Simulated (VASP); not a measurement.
Set up this calculation in VASP 6.6.1, as the native input.

```
Task                   : relaxation of cell and atoms
Functional             : revPBE
Dispersion             : D3(BJ)
Potentials or basis    : VASP PAW PBE potentials, release 64 (Ca_sv, F)
Cutoff                 : 600 eV
k mesh                 : 9 × 9 × 6
Occupations            : fermi-dirac, width 0.05 eV
Spin                   : no spin polarisation
Further INCAR settings : ALGO = Normal; EDIFF = 1e-06; IBRION = 2; EDIFFG = -0.02; NSW = 40; ISIF = 3
```

The structure of CaF2 lies in POSCAR:

```
CaF2
1.0
    3.5855300000      0.0000000000      0.0000000000
   -1.7927700000      3.1051600000      0.0000000000
    0.0000000000      0.0000000000      4.3060900000
Ca F
1 2
Direct
    0.0000000000      0.0000000000      0.0000000000
    0.3333300000      0.6666700000      0.7766100000
    0.6666700000      0.3333300000      0.2233900000
```

The cell was built by a generator and needn't be a form met in nature.

One way to write it, as run:

INCAR

```
ALGO = Normal ; EDIFF = 1E-6
EDIFFG = -0.02 ; ENCUT = 600
GGA = RE ; IBRION = 2
ISIF = 3 ; ISMEAR = -1
IVDW = 12 ; LASPH = True
LCHARG = False ; LREAL = False
LWAVE = False ; NELM = 60
NSW = 40 ; PREC = Accurate
SIGMA = 0.05
```

KPOINTS

```
k-points
0
Gamma
  9 9 6
```

Potentials or basis: VASP PAW PBE potentials, release 64 (Ca_sv, F).

Run with:

```bash
$ cat potpaw_PBE.64/Ca_sv/POTCAR potpaw_PBE.64/F/POTCAR > POTCAR
$ mpirun -np 1 vasp_std > vasp.out
```

It gave:

The relaxed volume is 15.84 Å³/atom. The relaxed cell is a = 3.613 Å, b = 3.613 Å, c = 4.202 Å, α = 90.00°, β = 90.00°, γ = 120.00° and the space group after relaxing (to 0.05 Å) is P-3m1 (No. 164). The energy gained by relaxing is 2.5 meV/atom, the ionic steps are 10 and the pressure after relaxing is 0.0 GPa. The largest force after relaxing is 0.003 eV/Å and the band gap on the k mesh is 6.74 eV, direct. The dispersion energy per atom is -0.254 eV.

Caveat: the PAW data sets were made with another functional, which shifts forces and pressure a little; an odd mesh through Γ misses points on the zone boundary, where band edges often lie.

Run time: 6.5 min on 1 thread of Intel(R) Xeon(R) 6975P-C (Granite Rapids), with other jobs on the host, peak memory 0.28 GiB.
